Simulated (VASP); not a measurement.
# TiSe (Pm-3m) in VASP: further runs

Runs on TiSe. Level: PBE. Tasks: single point, relaxation of cell and atoms.

Everything below comes from runs of VASP 6.6.1. Logs are shortened: lines on timing, memory, paths and dates and some standing lists are left out, and cuts for length are marked.

## Step 1: The cell of the first run

Symmetry: Pm-3m, No. 221, cubic system. Conventional cell: a = 3.204 Å, b = 3.204 Å, c = 3.204 Å, α = 90.00°, β = 90.00°, γ = 90.00°. Around Ti (site symmetry m-3m) lie 8 Se at 2.77 Å. Se (site symmetry m-3m) has 8 Ti at 2.77 Å as nearest neighbours.

The cell was built by a generator and needn't be a form met in nature.

## Step 2: Single point, PBE (random cell by space group and Wyckoff sites (Pm-3m, No. 221))

INCAR reads:

```
ALGO = Normal
EDIFF = 1E-6
ENCUT = 520
GGA = PE
ISIF = 2
ISMEAR = 0
LASPH = T
LCHARG = F
LREAL = F
LWAVE = F
NBANDS = 16
NELM = 60
PREC = Accurate
SIGMA = 0.1
```

KPOINTS reads:

```
k-points
0
Gamma
  18 18 18
```

POSCAR reads:

```
TiSe
1.0
    3.2035964713      0.0000000000      0.0000000000
    0.0000000000      3.2035964713      0.0000000000
    0.0000000000      0.0000000000      3.2035964713
Ti Se
1 1
Direct
    0.0000000000      0.0000000000      0.0000000000
    0.5000000000      0.5000000000      0.5000000000
```

Potentials or basis: VASP PAW PBE potentials, release 64 (Ti_sv, Se).

Run with:

```sh
$ cat potpaw_PBE.64/Ti_sv/POTCAR potpaw_PBE.64/Se/POTCAR > POTCAR
$ mpirun -np 1 vasp_std > vasp.out
```

OUTCAR:

```text
EDIFF = 1E-6
   ENCUT = 520
   GGA = PE
   ISIF = 2
   ISMEAR = 0
   LASPH = T
   LREAL = F
   NELM = 60
   PREC = Accurate

 ion  position               nearest neighbor table
   1  0.000  0.000  0.000-   2 2.77   2 2.77   2 2.77   2 2.77   2 2.77   2 2.77   2 2.77   2 2.77

   2  0.500  0.500  0.500-   1 2.77   1 2.77   1 2.77   1 2.77   1 2.77   1 2.77   1 2.77   1 2.77

  LATTYP: Found a simple cubic cell.
 ALAT       =     3.2035964713

  Lattice vectors:

 A1 = (   3.2035964713,   0.0000000000,   0.0000000000)
 A2 = (   0.0000000000,   3.2035964713,   0.0000000000)
 A3 = (   0.0000000000,   0.0000000000,   3.2035964713)

Analysis of symmetry for initial positions (statically):
=====================================================================
 Subroutine PRICEL returns:
 Original cell was already a primitive cell.

 Routine SETGRP: Setting up the symmetry group for a
 simple cubic supercell.

 Subroutine GETGRP returns: Found 48 space group operations
 (whereof 48 operations were pure point group operations)
 out of a pool of 48 trial point group operations.

The static configuration has the point symmetry O_h .

Analysis of symmetry for dynamics (positions and initial velocities):
=====================================================================
 Subroutine PRICEL returns:
 Original cell was already a primitive cell.

 Routine SETGRP: Setting up the symmetry group for a
 simple cubic supercell.

 Subroutine GETGRP returns: Found 48 space group operations
 (whereof 48 operations were pure point group operations)
 out of a pool of 48 trial point group operations.

The dynamic configuration has the point symmetry O_h .

 Subroutine INISYM returns: Found 48 space group operations
 (whereof 48 operations are pure point group operations),
 and found     1 'primitive' translations

----------------------------------------------------------------------------------------

                                     Primitive cell

  volume of cell :      32.8786

  direct lattice vectors                    reciprocal lattice vectors
     3.203596471  0.000000000  0.000000000     0.312149176  0.000000000  0.000000000
     0.000000000  3.203596471  0.000000000     0.000000000  0.312149176  0.000000000
     0.000000000  0.000000000  3.203596471     0.000000000  0.000000000  0.312149176

  length of vectors
     3.203596471  3.203596471  3.203596471     0.312149176  0.312149176  0.312149176

  position of ions in fractional coordinates (direct lattice)
     0.000000000  0.000000000  0.000000000
     0.500000000  0.500000000  0.500000000

  ion indices of the primitive-cell ions
   primitive index   ion index
                 1           1
                 2           2

----------------------------------------------------------------------------------------

 KPOINTS: k-points

Automatic generation of k-mesh.
 Grid dimensions read from file:
 generate k-points for:   18   18   18

 Generating k-lattice:

  Cartesian coordinates                     Fractional coordinates (reciprocal lattice)
     0.017341621  0.000000000  0.000000000     0.055555556  0.000000000  0.000000000
     0.000000000  0.017341621  0.000000000     0.000000000  0.055555556  0.000000000
     0.000000000  0.000000000  0.017341621     0.000000000  0.000000000  0.055555556

  Length of vectors
     0.017341621  0.017341621  0.017341621

  Shift w.r.t. Gamma in fractional coordinates (k-lattice)
     0.000000000  0.000000000  0.000000000

 Subroutine IBZKPT returns following result:
 ===========================================

 Found    220 irreducible k-points:

 Following reciprocal coordinates:
            Coordinates               Weight
  0.000000  0.000000  0.000000      1.000000
  0.055556  0.000000  0.000000      6.000000
  0.111111  0.000000  0.000000      6.000000
  0.166667  0.000000  0.000000      6.000000
  0.222222  0.000000  0.000000      6.000000
  0.277778  0.000000  0.000000      6.000000
[... 16 lines left out ...]
  0.277778  0.111111  0.000000     24.000000
  0.333333  0.111111  0.000000     24.000000
 [... further k-points ...]
   k-points           NKPTS =    220   k-points in BZ     NKDIM =    220   number of bands    NBANDS=     16
   number of dos      NEDOS =    301   number of ions     NIONS =      2
   total plane-waves  NPLWV =  13824
   dimension x,y,z NGX =    24 NGY =   24 NGZ =   24
   dimension x,y,z NGXF=    48 NGYF=   48 NGZF=   48
   ions per type =               1   1
   NGX,Y,Z   is equivalent  to a cutoff of  12.45, 12.45, 12.45 a.u.
   NGXF,Y,Z  is equivalent  to a cutoff of  24.91, 24.91, 24.91 a.u.
 SYSTEM =  unknown system
   PREC   = accura    normal or accurate (medium, high low for compatibility)
   ISTART =      0    job   : 0-new  1-cont  2-samecut
   ICHARG =      2    charge: 1-file 2-atom 10-const
   ISPIN  =      1    spin polarized calculation?
   LNONCOLLINEAR =      F non collinear calculations
   LSORBIT =      F    spin-orbit coupling
   LASPH  =      T    aspherical Exc in radial PAW
   ENCUT  =  520.0 eV  38.22 Ry    6.18 a.u.   5.96  5.96  5.96*2*pi/ulx,y,z
   NELM   =     60;   NELMIN=  2; NELMDL= -5     # of ELM steps
   EDIFF  = 0.1E-05   stopping-criterion for ELM
   LREAL  =      F    real-space projection
   EDIFFG = 0.1E-04   stopping-criterion for IOM
   NSW    =      0    number of steps for IOM
   IBRION =     -1    ionic relax: 0-MD 1-quasi-New 2-CG
   NFREE  =      0    steps in history (QN), initial steepest desc. (CG)
   ISIF   =      2    stress and relaxation
   ISYM   =      2    0-nonsym 1-usesym 2-fastsym
   POTIM  = 0.5000    time-step for ionic-motion
   TEBEG  =    0.0;   TEEND  =   0.0 temperature during run
   PSTRESS=    0.0 pullay stress
   NELECT =      18.0000    total number of electrons
   NUPDOWN=      -1.0000    fix difference up-down
   EMIN   =  10.00;   EMAX   =-10.00  energy-range for DOS
   EFERMI =   0.00;   METHOD = LEGACY
   ISMEAR =     0;   SIGMA  =   0.10  broadening in eV -4-tet -1-fermi 0-gaus
   EFERMI_NEDOS =   21; number of points for ismear=-14 and -15
   IALGO  =     38    algorithm
   IMIX   =      4    mixing-type and parameters
     AMIX     =   0.40;   BMIX     =  1.00
     AMIX_MAG =   1.60;   BMIX_MAG =  1.00
  volume/ion in A,a.u.               =      16.44       110.94
  Fermi-wavevector in a.u.,A,eV,Ry     =   1.339249  2.530813 24.403229  1.793587
  Thomas-Fermi vector in A             =   2.467655
   LORBIT       =      0    0 simple, 1 ext, 2 COOP (PROOUT), +10 PAW based schemes
   GGA     = PE    functional components
   LHFCALC =     F    Hartree Fock is set to
   AEXX    =    0.0000 exact exchange contribution
   IVDW    =     0    specifies the selected vdW correction
   LEPSILON=     F    determine dielectric tensor
   LRPA    =     F    only Hartree local field effects (RPA)
 non-spin polarized calculation
 Gauss-broadening in eV      SIGMA  =   0.10
  energy-cutoff  :      520.00
  volume of cell :       32.88
 maximum number of plane-waves:       912
 NGX is ok and might be reduce to    24
   NGX = 11   NGY = 11   NGZ = 11

 number of electron      17.9999992 magnetization

 Free energy of the ion-electron system (eV)
  ---------------------------------------------------
  ext. energy  EPLUGINS =         0.00000000
  ---------------------------------------------------
  free energy    TOTEN  =       -13.03164106 eV

  energy without entropy =      -13.02796000  energy(sigma->0) =      -13.02980053

 E-fermi :   9.2787     XC(G=0): -11.6288

 val. band max:        9.2785775176   @ k =   0.2778   0.2778   0.2778
 cond. band min:       9.3092004000   @ k =   0.2222   0.1667   0.1667
 fundamental gap:      0.0306228824
 Fermi energy:         9.2787334968

 k-point     1 :       0.0000    0.0000    0.0000
  band No.  band energies     occupation
      1     -48.1967      2.00000
      2     -24.4049      2.00000
      3     -24.4049      2.00000
      4     -24.4049      2.00000
      5      -6.7054      2.00000
      6       7.3848      2.00000
[... 8 lines left out ...]
     15      17.3342      0.00000
     16      17.3342      0.00000

 k-point     2 :       0.0556    0.0000    0.0000
  band No.  band energies     occupation
      1     -48.1963      2.00000
      2     -24.4099      2.00000
      3     -24.4044      2.00000
      4     -24.4044      2.00000
      5      -6.6720      2.00000
      6       6.7245      2.00000
[... 8 lines left out ...]
     15      17.2722      0.00000
     16      17.4500      0.00000

 k-point     3 :       0.1111    0.0000    0.0000
  band No.  band energies     occupation
      1     -48.1952      2.00000
      2     -24.4243      2.00000
      3     -24.4030      2.00000
      4     -24.4030      2.00000
      5      -6.5733      2.00000
      6       5.8502      2.00000
[... 8 lines left out ...]
     15      17.0925      0.00000
     16      17.8111      0.00000

 k-point     4 :       0.1667    0.0000    0.0000
  band No.  band energies     occupation
      1     -48.1934      2.00000
      2     -24.4463      2.00000
      3     -24.4009      2.00000
      4     -24.4009      2.00000
      5      -6.4149      2.00000
      6       4.9101      2.00000
[... 8 lines left out ...]
     15      16.8142      0.00000
     16      18.4288      0.00000
[... 324 lines left out ...]
 k-point    22 :       0.2222    0.1111    0.0000
  band No.  band energies     occupation
      1     -48.1896      2.00000
      2     -24.4708      2.00000
      3     -24.4170      2.00000
      4     -24.3966      2.00000
      5      -6.0915      2.00000
      6       4.0756      2.00000
[... 8 lines left out ...]
     15      16.9851      0.00000
     16      19.0542      0.00000

 k-point    23 :       0.2778    0.1111    0.0000
  band No.  band energies     occupation
      1     -48.1873      2.00000
      2     -24.4989      2.00000
      3     -24.4141      2.00000
      4     -24.3939      2.00000
      5      -5.8580      2.00000
      6       3.2332      2.00000
[... 8 lines left out ...]
     15      16.7310      0.00000
     16      18.4014      0.00000

 k-point    24 :       0.3333    0.1111    0.0000
  band No.  band energies     occupation
      1     -48.1851      2.00000
      2     -24.5253      2.00000
      3     -24.4113      2.00000
      4     -24.3914      2.00000
      5      -5.6151      2.00000
      6       2.5009      2.00000
[... 8 lines left out ...]
     15      16.5132      0.00000
     16      17.5513      0.00000

 [... further k-points ...]

------------------------ aborting loop because EDIFF is reached ----------------------------------------

  FORCE on cell =-STRESS in cart. coord.  units (eV):
  Direction    XX          YY          ZZ          XY          YZ          ZX
  --------------------------------------------------------------------------------------
  -------------------------------------------------------------------------------------
  Total        0.0297248      0.0297248      0.0297248      0.0000000      0.0000000      0.0000000
  in kB        1.4484900      1.4484900      1.4484900      0.0000000      0.0000000      0.0000000
  external PRESSURE =       1.4484900 kB  Pullay stress =       0.0000000 kB

 VOLUME and BASIS-vectors are now :
 -----------------------------------------------------------------------------
  energy-cutoff  :      520.00
  volume of cell :       32.88
      direct lattice vectors                 reciprocal lattice vectors
     3.203596471  0.000000000  0.000000000     0.312149176  0.000000000  0.000000000
     0.000000000  3.203596471  0.000000000     0.000000000  0.312149176  0.000000000
     0.000000000  0.000000000  3.203596471     0.000000000  0.000000000  0.312149176

 POSITION                                       TOTAL-FORCE (eV/Angst)
 -----------------------------------------------------------------------------------
      0.00000      0.00000      0.00000         0.000000      0.000000      0.000000
      1.60180      1.60180      1.60180         0.000000      0.000000      0.000000
 -----------------------------------------------------------------------------------
    total drift:                                0.000000      0.000000      0.000000

  FREE ENERGIE OF THE ION-ELECTRON SYSTEM (eV)
  ---------------------------------------------------
  free  energy   TOTEN  =       -13.0316410570 eV

  energy  without entropy=      -13.0279600005  energy(sigma->0) =      -13.02980053
```

Run time: 47 s. Hardware: 1 thread of AMD EPYC 9R14 (Zen 4), shared host; peak memory 0.2 GiB.

What came out:

```
Free energy            : -13.0316 eV
Pressure               : 0.1 GPa
Band gap on the k mesh : none (metal or under the smearing width)
```

## Step 3: Relaxation of cell and atoms, PBE (random cell by space group and Wyckoff sites (Pm-3m, No. 221))

INCAR reads:

```
  PREC = Accurate
  ENCUT = 600
  EDIFF = 1E-7
  ISMEAR = 0
  SIGMA = 0.1
  LREAL = False
  LASPH = True
  NELM = 100
  ALGO = Fast
  ISIF = 3
  LWAVE = False
  LCHARG = False
  GGA = PE
  IBRION = 2
  NSW = 100
  EDIFFG = -0.01
```

KPOINTS reads:

```
regular mesh
0
Gamma
  18 18 18
```

POSCAR reads:

```
TiSe
1.0
    3.2055214890      0.0000000000      0.0000000000
    0.0000000000      3.2055214890      0.0000000000
    0.0000000000      0.0000000000      3.2055214890
Ti Se
1 1
Direct
    0.0000000000      0.0000000000      0.0000000000
    0.5000000000      0.5000000000      0.5000000000
```

Potentials or basis: VASP PAW PBE potentials, release 64 (Ti_sv, Se).

Run with:

```sh
$ cat potpaw_PBE.64/Ti_sv/POTCAR potpaw_PBE.64/Se/POTCAR > POTCAR
$ mpirun -np 1 vasp_std > vasp.out
```

Run time: 4.6 min. Hardware: 1 thread of AMD EPYC 9R14 (Zen 4), shared host; peak memory 0.23 GiB.

Results (log left out):

* Free energy: -13.0320 eV
* Pressure after relaxing: 0.0 GPa
* Band gap on the k mesh: none (metal or under the smearing width)

Final structure:
```
Ti Se
1.0
     3.20552    0.00000    0.00000
     0.00000    3.20552    0.00000
     0.00000    0.00000    3.20552
Ti Se
1 1
Direct
  0.00000 0.00000 0.00000
  0.50000 0.50000 0.50000
```

Levels at points of the mesh, in eV from the Fermi level:
```csv
k point,band 6,band 7,band 8,band 9,band 10,band 11,band 12,band 13
"(0.00, 0.00, 0.00)",-1.89,-1.89,-1.76,-1.76,-1.76,1.23,1.23,2.59
"(0.50, 0.00, 0.00)",-8.01,-2.60,-2.60,-1.05,1.42,1.94,3.48,3.49
"(0.50, 0.50, 0.00)",-6.05,-6.05,-1.94,-0.13,0.18,0.18,0.87,2.09
"(0.50, 0.50, 0.50)",-6.31,-6.31,-6.31,2.15,2.15,2.32,2.32,2.32
```

Caveat: the relaxation stopped at its first step, so nothing moved.

## Step 4: Single point, PBE, collinear spin, typed start (random cell by space group and Wyckoff sites (Pm-3m, No. 221))

INCAR reads:

```
ALGO     = Normal         # electronic algorithm
EDIFF    = 1E-6           # SCF threshold, eV
ENCUT    = 520            # plane-wave cutoff, eV
GGA      = PE             # functional
ISIF     = 2              # what is computed and relaxed
ISMEAR   = 0              # smearing method
ISPIN    = 2              # spin polarisation
LASPH    = True           # aspherical terms in the spheres
LCHARG   = False          # write CHGCAR
LMAXMIX  = 4              # l up to which the mixer works
LORBIT   = 11             # projections on sites
LREAL    = False          # projectors in reciprocal space
LWAVE    = False          # write WAVECAR
MAGMOM   = 1 0            # initial moments
NBANDS   = 20             # bands
NELM     = 150            # most SCF steps
PREC     = Accurate       # precision mode
SIGMA    = 0.1            # smearing width, eV
```

KPOINTS reads:

```
k-points
0
Gamma
  6 6 6
```

POSCAR reads:

```
TiSe
1.0
    3.2965957800      0.0000000000      0.0000000000
    0.0000000000      3.2965957800      0.0000000000
    0.0000000000      0.0000000000      3.2965957800
Ti Se
1 1
Direct
    0.0000000000      0.0000000000      0.0000000000
    0.5000000000      0.5000000000      0.5000000000
```

Run with:

```sh
$ cat potpaw_PBE.64/Ti_sv/POTCAR potpaw_PBE.64/Se/POTCAR > POTCAR
$ mpirun -np 1 vasp_std > vasp.out
```

Wall time 19 s (1 thread of AMD EPYC 9R14 (Zen 4), shared host); peak memory 0.15 GiB.

It converged, with:

```
Free energy                                           : -12.9407 eV
Pressure                                              : -8.1 GPa
Band gap on the k mesh                                : none (metal or under the smearing width)
Net moment                                            : 0.00 μB per cell
Valence electrons inside the program's atomic spheres : Ti 10.11; Se 3.86
```

Levels at points of the mesh, in eV from the Fermi level:
Spin up:
```csv
k point,band 5,band 6,band 7,band 8,band 9,band 10,band 11,band 12,band 13,band 14
"(0.00, 0.00, 0.00)",-15.56,-1.89,-1.89,-1.89,-1.78,-1.78,0.97,0.97,0.97,1.95
"(0.50, 0.00, 0.00)",-14.33,-7.62,-2.58,-2.58,-1.06,1.12,1.54,2.89,2.89,4.41
"(0.50, 0.50, 0.00)",-13.64,-5.81,-5.81,-1.89,-0.42,0.06,0.06,0.52,1.70,3.45
"(0.50, 0.50, 0.50)",-12.55,-5.95,-5.95,-5.95,1.75,1.75,2.12,2.12,2.12,3.01
```
Spin down:
```
           k point  band 5  band 6  band 7  band 8  band 9  band 10  band 11  band 12  band 13  band 14
(0.00, 0.00, 0.00)  -15.56   -1.89   -1.89   -1.89   -1.78    -1.78     0.97     0.97     0.97     1.95
(0.50, 0.00, 0.00)  -14.33   -7.62   -2.58   -2.58   -1.06     1.12     1.54     2.89     2.89     4.41
(0.50, 0.50, 0.00)  -13.64   -5.81   -5.81   -1.89   -0.42     0.06     0.06     0.52     1.70     3.45
(0.50, 0.50, 0.50)  -12.55   -5.95   -5.95   -5.95    1.75     1.75     2.12     2.12     2.12     3.01
```

## Step 5: Summary

| task | spin | cell | k mesh | cutoff (eV) | gap on the mesh (eV) | pressure (GPa) |
| --- | --- | --- | --- | --- | --- | --- |
| single point | off | random cell by space group and Wyckoff sites (Pm-3m, No. 221) | 18 × 18 × 18 | 520 | none | 0.1 |
| relaxation of cell and atoms | off | relaxed from: random cell by space group and Wyckoff sites (Pm-3m, No. 221) | 18 × 18 × 18 | 600 | none | 0.0 |
| single point | collinear, typed start | random cell by space group and Wyckoff sites (Pm-3m, No. 221) | 6 × 6 × 6 | 520 | none | -8.1 |

Alike in all rows: level PBE; potentials or basis VASP PAW PBE potentials, release 64 (Ti_sv, Se); smearing gaussian 0.1 eV.

Caveats: the relaxation stopped at its first step, so nothing moved (some runs).

Total energies depend on the potentials used, so only differences within one code and one set of settings carry meaning.
